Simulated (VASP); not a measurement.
# CCl in VASP: relaxation of the atoms with PBE+D3(BJ)

Aim: the relaxation of the atoms of CCl with PBE+D3(BJ).

Everything below comes from runs of VASP 6.6.1. Logs are shortened: lines on timing, memory, paths and dates and some standing lists are left out, and cuts for length are marked.

### 1 The cell of the first run

The cell holds a slab with vacuum, 4 atoms: a = 2.837 Å, b = 2.837 Å, c = 32.000 Å, α = 90.00°, β = 90.00°, γ = 120.00°.

The cell was built by a generator and needn't be a form met in nature.

### 2 Relaxation of the atoms, PBE+D3(BJ) (biaxial strain -0.020, atoms relaxed)

INCAR

```
SYSTEM = CCl
ALGO = Fast ; DIPOL = 0.5 0.5 0.500
EDIFF = 1E-7 ; EDIFFG = -0.01
ENCUT = 520 ; GGA = PE
IBRION = 2 ; IDIPOL = 3
ISIF = 2 ; ISMEAR = 0
IVDW = 12 ; LASPH = .TRUE.
LCHARG = .FALSE. ; LDIPOL = .TRUE.
LREAL = .FALSE. ; LWAVE = .FALSE.
NELM = 100 ; NSW = 60
PREC = Accurate ; SIGMA = 0.02
```

KPOINTS

```
k-points
0
G
  12 12 1
  0 0 0
```

POSCAR

```
CCl
1.0
    2.8370541504      0.0000000000      0.0000000000
   -1.4185270752      2.4569609662      0.0000000000
    0.0000000000      0.0000000000     32.0000000000
C Cl
2 2
Direct
    0.3333333333      0.6666666667      0.5079046376
    0.6666666667      0.3333333333      0.4920953624
    0.3333333333      0.6666666667      0.5626018327
    0.6666666667      0.3333333333      0.4373981673
```

Potentials or basis: VASP PAW PBE potentials, release 64 (C, Cl).

On the command line:

```
$ cat potpaw_PBE.64/C/POTCAR potpaw_PBE.64/Cl/POTCAR > POTCAR
$ mpirun -np 1 vasp_std > vasp.out
```

OUTCAR:

```text
SYSTEM = CCl
   EDIFF = 1E-7
   EDIFFG = -0.01
   ENCUT = 520
   GGA = PE
   IBRION = 2
   ISIF = 2
   ISMEAR = 0
   IVDW = 12
   LASPH = .TRUE.
   LREAL = .FALSE.
   NELM = 100
   NSW = 60
   PREC = Accurate
 IVDW          = 12

 ion  position               nearest neighbor table
   1  0.333  0.667  0.508-   2 1.71   2 1.71   2 1.71   3 1.75
   2  0.667  0.333  0.492-   1 1.71   1 1.71   1 1.71   4 1.75
   3  0.333  0.667  0.563-   1 1.75
   4  0.667  0.333  0.437-   2 1.75

  LATTYP: Found a hexagonal cell.
 ALAT       =     2.8370541504
 C/A-ratio  =    11.2793053300

  Lattice vectors:

 A1 = (   2.8370541504,   0.0000000000,   0.0000000000)
 A2 = (  -1.4185270752,   2.4569609662,   0.0000000000)
 A3 = (   0.0000000000,   0.0000000000,  32.0000000000)

Analysis of symmetry for initial positions (statically):
=====================================================================
 Subroutine PRICEL returns:
 Original cell was already a primitive cell.

 Routine SETGRP: Setting up the symmetry group for a
 hexagonal supercell.

 Subroutine GETGRP returns: Found 12 space group operations
 (whereof 12 operations were pure point group operations)
 out of a pool of 24 trial point group operations.

The static configuration has the point symmetry D_3d.

Analysis of symmetry for dynamics (positions and initial velocities):
=====================================================================
 Subroutine PRICEL returns:
 Original cell was already a primitive cell.

 Routine SETGRP: Setting up the symmetry group for a
 hexagonal supercell.

 Subroutine GETGRP returns: Found 12 space group operations
 (whereof 12 operations were pure point group operations)
 out of a pool of 24 trial point group operations.

The dynamic configuration has the point symmetry D_3d.

 Subroutine INISYM returns: Found 12 space group operations
 (whereof 12 operations are pure point group operations),
 and found     1 'primitive' translations

----------------------------------------------------------------------------------------

                                     Primitive cell

  volume of cell :     223.0570

  direct lattice vectors                    reciprocal lattice vectors
     2.837054150  0.000000000  0.000000000     0.352478292  0.203503437  0.000000000
    -1.418527075  2.456960966  0.000000000     0.000000000  0.407006873  0.000000000
     0.000000000  0.000000000 32.000000000     0.000000000  0.000000000  0.031250000

  length of vectors
     2.837054150  2.837054150 32.000000000     0.407006873  0.407006873  0.031250000

  position of ions in fractional coordinates (direct lattice)
     0.333333333  0.666666667  0.507904638
     0.666666667  0.333333333  0.492095362
     0.333333333  0.666666667  0.562601833
     0.666666667  0.333333333  0.437398167

  ion indices of the primitive-cell ions
   primitive index   ion index
                 1           1
                 2           2
                 3           3
                 4           4

----------------------------------------------------------------------------------------

 KPOINTS: k-points

Automatic generation of k-mesh.
 Grid dimensions read from file:
 generate k-points for:   12   12    1

 Generating k-lattice:

  Cartesian coordinates                     Fractional coordinates (reciprocal lattice)
     0.029373191  0.016958620  0.000000000     0.083333333  0.000000000  0.000000000
     0.000000000  0.033917239  0.000000000     0.000000000  0.083333333  0.000000000
     0.000000000  0.000000000  0.031250000     0.000000000  0.000000000  1.000000000

  Length of vectors
     0.033917239  0.033917239  0.031250000

  Shift w.r.t. Gamma in fractional coordinates (k-lattice)
     0.000000000  0.000000000  0.000000000

 Subroutine IBZKPT returns following result:
 ===========================================

 Found     19 irreducible k-points:

 Following reciprocal coordinates:
            Coordinates               Weight
  0.000000  0.000000  0.000000      1.000000
  0.083333  0.000000  0.000000      6.000000
  0.166667  0.000000  0.000000      6.000000
  0.250000  0.000000  0.000000      6.000000
  0.333333  0.000000  0.000000      6.000000
  0.416667  0.000000  0.000000      6.000000
[... 11 lines left out ...]
  0.333333  0.250000  0.000000     12.000000
  0.333333  0.333333  0.000000      2.000000
   k-points           NKPTS =     19   k-points in BZ     NKDIM =     19   number of bands    NBANDS=     15
   number of dos      NEDOS =    301   number of ions     NIONS =      4
   total plane-waves  NPLWV = 138240
   dimension x,y,z NGX =    24 NGY =   24 NGZ =  240
   dimension x,y,z NGXF=    48 NGYF=   48 NGZF=  480
   ions per type =               2   2
   NGX,Y,Z   is equivalent  to a cutoff of  14.06, 14.06, 12.47 a.u.
   NGXF,Y,Z  is equivalent  to a cutoff of  28.13, 28.13, 24.94 a.u.
 SYSTEM =  CCl
   PREC   = accura    normal or accurate (medium, high low for compatibility)
   ISTART =      0    job   : 0-new  1-cont  2-samecut
   ICHARG =      2    charge: 1-file 2-atom 10-const
   ISPIN  =      1    spin polarized calculation?
   LNONCOLLINEAR =      F non collinear calculations
   LSORBIT =      F    spin-orbit coupling
   LASPH  =      T    aspherical Exc in radial PAW
   ENCUT  =  520.0 eV  38.22 Ry    6.18 a.u.   5.28  5.28 59.50*2*pi/ulx,y,z
   NELM   =    100;   NELMIN=  2; NELMDL= -5     # of ELM steps
   EDIFF  = 0.1E-06   stopping-criterion for ELM
   LREAL  =      F    real-space projection
   EDIFFG = -.1E-01   stopping-criterion for IOM
   NSW    =     60    number of steps for IOM
   IBRION =      2    ionic relax: 0-MD 1-quasi-New 2-CG
   NFREE  =      1    steps in history (QN), initial steepest desc. (CG)
   ISIF   =      2    stress and relaxation
   ISYM   =      2    0-nonsym 1-usesym 2-fastsym
   POTIM  = 0.5000    time-step for ionic-motion
   TEBEG  =    0.0;   TEEND  =   0.0 temperature during run
   PSTRESS=    0.0 pullay stress
   NELECT =      22.0000    total number of electrons
   NUPDOWN=      -1.0000    fix difference up-down
   EMIN   =  10.00;   EMAX   =-10.00  energy-range for DOS
   EFERMI =   0.00;   METHOD = LEGACY
   ISMEAR =     0;   SIGMA  =   0.02  broadening in eV -4-tet -1-fermi 0-gaus
   EFERMI_NEDOS =   21; number of points for ismear=-14 and -15
   IALGO  =     68    algorithm
   IMIX   =      4    mixing-type and parameters
     AMIX     =   0.40;   BMIX     =  1.00
     AMIX_MAG =   1.60;   BMIX_MAG =  1.00
  volume/ion in A,a.u.               =      55.76       376.32
  Fermi-wavevector in a.u.,A,eV,Ry     =   0.756387  1.429363  7.784173  0.572121
  Thomas-Fermi vector in A             =   1.854495
   LORBIT       =      0    0 simple, 1 ext, 2 COOP (PROOUT), +10 PAW based schemes
   GGA     = PE    functional components
   LHFCALC =     F    Hartree Fock is set to
   AEXX    =    0.0000 exact exchange contribution
   IVDW    =    12    specifies the selected vdW correction
   LEPSILON=     F    determine dielectric tensor
   LRPA    =     F    only Hartree local field effects (RPA)
 conjugate gradient relaxation of ions
 non-spin polarized calculation
 RMM-DIIS sequential band-by-band and
 Gauss-broadening in eV      SIGMA  =   0.02
  energy-cutoff  :      520.00
  volume of cell :      223.06
 maximum number of plane-waves:      6044
 NGX is ok and might be reduce to    24
   NGX = 11   NGY = 11   NGZ =119

--------------------------------------- Ionic step        1  -------------------------------------------

 number of electron      21.9999996 magnetization

 Free energy of the ion-electron system (eV)
  ---------------------------------------------------
  ext. energy  EPLUGINS =         0.00000000
  ---------------------------------------------------
  free energy    TOTEN  =       -19.11726520 eV

  energy without entropy =      -19.11726520  energy(sigma->0) =      -19.11726520

------------------------ aborting loop because EDIFF is reached ----------------------------------------

 Edisp (eV)   -0.67321

 E8    (eV) :    -0.2276
[... 75 lines left out ...]
--------------------------------------- Ionic step        3  -------------------------------------------

 number of electron      21.9999996 magnetization

 dipolmoment           0.000000      0.000000     -0.000000 electrons x Angstroem

------------------------ aborting loop because EDIFF is reached ----------------------------------------

 Edisp (eV)   -0.67431

 E8    (eV) :    -0.2280
[... 75 lines left out ...]
--------------------------------------- Ionic step        5  -------------------------------------------

 number of electron      21.9999996 magnetization

 dipolmoment           0.000000      0.000000      0.000000 electrons x Angstroem

 Free energy of the ion-electron system (eV)
  ---------------------------------------------------
  ext. energy  EPLUGINS =         0.00000000
  ---------------------------------------------------
  free energy    TOTEN  =       -19.11695591 eV

  energy without entropy =      -19.11695591  energy(sigma->0) =      -19.11695591

 E-fermi :  -1.0686     XC(G=0):  -2.6443

 val. band max:       -1.1945222376   @ k =   0.0000   0.0000   0.0000
 cond. band min:       0.0068661548   @ k =   0.0000   0.0000   0.0000
 fundamental gap:      1.2013883924
 Fermi energy:        -1.0685910507

 k-point     1 :       0.0000    0.0000    0.0000
  band No.  band energies     occupation
      1     -21.8753      2.00000
      2     -20.2068      2.00000
      3     -16.7301      2.00000
      4     -11.2637      2.00000
      5      -7.4728      2.00000
      6      -5.7795      2.00000
      7      -5.7795      2.00000
      8      -2.4167      2.00000
      9      -2.4167      2.00000
     10      -1.1945      2.00000
     11      -1.1945      2.00000
     12       0.0069      0.00000
     13       0.9235      0.00000
     14       1.4647      0.00000
[... 313 lines left out ...]
      4     -13.4748      2.00000
      5     -10.9089      2.00000
      6      -8.4794      2.00000
      7      -8.4794      2.00000
      8      -7.1154      2.00000
      9      -5.9764      2.00000
     10      -5.9764      2.00000
     11      -5.7598      2.00000
     12       2.7741      0.00000
     13       2.7741      0.00000
     14       3.8107      0.00000
     15       5.6059      0.00000

------------------------ aborting loop because EDIFF is reached ----------------------------------------

 vacuum level on the upper side and lower side of the slab       (xc-potential included)        -0.010        -0.010

 Edisp (eV)   -0.67436

 E8    (eV) :    -0.2281

  FORCE on cell =-STRESS in cart. coord.  units (eV):
  Direction    XX          YY          ZZ          XY          YZ          ZX
  --------------------------------------------------------------------------------------
  -------------------------------------------------------------------------------------
  Total       2.20373     2.20373    -0.03293     0.00000     0.00000     0.00000
  in kB      15.82902    15.82902    -0.23656     0.00000     0.00000     0.00000
  external pressure =       10.47 kB  Pullay stress =        0.00 kB
[... 19 lines left out ...]
  FREE ENERGIE OF THE ION-ELECTRON SYSTEM (eV)
  ---------------------------------------------------
  free  energy   TOTEN  =       -19.7913117566 eV

  energy  without entropy=      -19.7913117566  energy(sigma->0) =      -19.79131176

 reached required accuracy - stopping structural energy minimisation

 vacuum level on the upper side and lower side of the slab         2.305         2.305
```

It took 2.9 min on 1 thread of Intel Xeon 6975P-C (Granite Rapids), shared host; peak memory 0.41 GiB.

Results:

* Free energy: -19.7913 eV
* Energy gained by relaxing: 0.2 meV/atom
* Ionic steps: 5
* Band gap on the k mesh: 1.20 eV, direct
* Dispersion energy per atom: -0.169 eV

Step by step:
```
step  energy change (eV)  largest force (eV/Å)  pressure (GPa)
   1              0.0000                0.1211            0.93
   2             -0.0008                0.0206            1.04
   3             -0.0008                0.0199            1.04
   4             -0.0008                0.0286            1.06
   5             -0.0008                0.0003            1.05
```

Final structure:
```
C Cl
1.0
     2.83705    0.00000    0.00000
    -1.41853    2.45696    0.00000
     0.00000    0.00000   32.00000
C Cl
2 2
Direct
  0.33333 0.66667 0.50784
  0.66667 0.33333 0.49216
  0.33333 0.66667 0.56241
  0.66667 0.33333 0.43759
```
